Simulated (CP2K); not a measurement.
Write the native input for CP2K 2026.2 that does the following.

```
Task                                : single point
Functional                          : PBE
Potentials or basis                 : GTH_POTENTIALS Al GTH-PBE-q3, Cu GTH-PBE-q11; TZVP-MOLOPT-SR-GTH basis
Density cutoff                      : 6123 eV
k mesh                              : 10 × 10 × 10
Occupations                         : fermi-dirac, width 0.05 eV
Spin                                : no spin polarisation
SCF solver                          : diagonalisation with k points
Quickstep method                    : GPW
EPS_DEFAULT                         : 1.0E-9
EPS_SCF                             : 1.0E-6
MAX_SCF                             : 100
SCF_GUESS                           : ATOMIC
k points reduced by the point group : yes
Mesh centred on Gamma               : yes
CHOLESKY                            : OFF
EPS_EIGVAL                          : 1.0E-7
MIXING METHOD                       : BROYDEN_MIXING
MIXING ALPHA                        : 0.4
NBUFFER                             : 8
NGRIDS                              : 5
Basis sets                          : Al TZVP-MOLOPT-SR-GTH-q3, Cu TZVP-MOLOPT-SR-GTH-q11
Potentials                          : Al GTH-PBE-q3 of GTH_POTENTIALS, Cu GTH-PBE-q11 of GTH_POTENTIALS
ADDED_MOS                           : [13]
REL_CUTOFF (Ry)                     : 60 Ry
MIXING BETA (1/bohr)                : 1.5 1/bohr
CUTOFF of the grids                 : 450 Ry
```

Crystal: AlCu.

```
Al Cu
1.0
     3.19155    0.00000    0.00000
     1.59578    2.76396    0.00000
     1.59578    0.92132    2.60589
Al Cu
1 1
Direct
  0.75000 0.75000 0.75000
  0.00000 0.00000 0.00000
```

The cell was built by a generator and needn't be a form met in nature.

The input as run:

alcu_scf.inp

```
&GLOBAL
  PROJECT alcu_scf
  RUN_TYPE ENERGY_FORCE
  PRINT_LEVEL LOW
&END GLOBAL
&FORCE_EVAL
  METHOD QS
  STRESS_TENSOR ANALYTICAL
  &DFT
    BASIS_SET_FILE_NAME BASIS_MOLOPT_UCL
    POTENTIAL_FILE_NAME GTH_POTENTIALS
    &MGRID
      CUTOFF 450
      REL_CUTOFF 60
      NGRIDS 5
    &END MGRID
    &QS
      METHOD GPW
      EPS_DEFAULT 1.0E-9
    &END QS
    &KPOINTS
      SCHEME MONKHORST-PACK 10 10 10
      GAMMA_CENTERED T
      SYMMETRY T
      SYMMETRY_BACKEND SPGLIB
    &END KPOINTS
    &SCF
      SCF_GUESS ATOMIC
      EPS_SCF 1.0E-6
      MAX_SCF 100
      ADDED_MOS 13
      CHOLESKY OFF
      EPS_EIGVAL 1.0E-7
      &DIAGONALIZATION ON
        ALGORITHM STANDARD
      &END DIAGONALIZATION
      &MIXING ON
        METHOD BROYDEN_MIXING
        ALPHA 0.4
        BETA 1.5
        NBUFFER 8
      &END MIXING
      &SMEAR ON
        METHOD FERMI_DIRAC
        ELECTRONIC_TEMPERATURE [K] 580.226
      &END SMEAR
    &END SCF
    &XC
      &XC_FUNCTIONAL PBE
      &END XC_FUNCTIONAL
    &END XC
    &PRINT
      &KPOINTS ON
      &END KPOINTS
      &MULLIKEN ON
      &END MULLIKEN
      &MO ON
        ENERGIES T
        OCCUPATION_NUMBERS T
        &EACH
          QS_SCF 0
        &END EACH
        ADD_LAST NUMERIC
      &END MO
    &END PRINT
  &END DFT
  &SUBSYS
    &CELL
      ABC 3.1915508945 3.1915508945 3.1915508945
      ALPHA_BETA_GAMMA 60.0000000009 60.0000000005 60.0000000007
      PERIODIC XYZ
    &END CELL
    &COORD
      SCALED
      Al  0.7500000000 0.7500000000 0.7500000000
      Cu  0.0000000000 0.0000000000 0.0000000000
    &END COORD
    &KIND Al
      BASIS_SET TZVP-MOLOPT-SR-GTH-q3
      POTENTIAL GTH-PBE-q3
    &END KIND
    &KIND Cu
      BASIS_SET TZVP-MOLOPT-SR-GTH-q11
      POTENTIAL GTH-PBE-q11
    &END KIND
    &PRINT
      &ATOMIC_COORDINATES ON
      &END ATOMIC_COORDINATES
      &CELL ON
      &END CELL
    &END PRINT
  &END SUBSYS
  &PRINT
    &FORCES ON
    &END FORCES
    &STRESS_TENSOR ON
    &END STRESS_TENSOR
  &END PRINT
&END FORCE_EVAL
```

Potentials or basis: GTH_POTENTIALS Al GTH-PBE-q3, Cu GTH-PBE-q11; TZVP-MOLOPT-SR-GTH basis.

Run with:

```bash
$ OMP_NUM_THREADS=1 cp2k.psmp -i alcu_scf.inp -o alcu_scf.out
```

Results of the run:

The pressure is 112.6 GPa and the band gap on the k mesh is none (metal or under the smearing width). The mulliken charges are Al +0.77; Cu -0.77 e.

Caveat: Mulliken charges move with the basis; the pressure on the cell as given is tens of GPa; the basis of atomic orbitals isn't converged, which shifts pressures, moduli and gaps.

It took 110 s on 1 thread of Arm Neoverse V1, with other jobs on the host, peak memory 0.31 GiB.
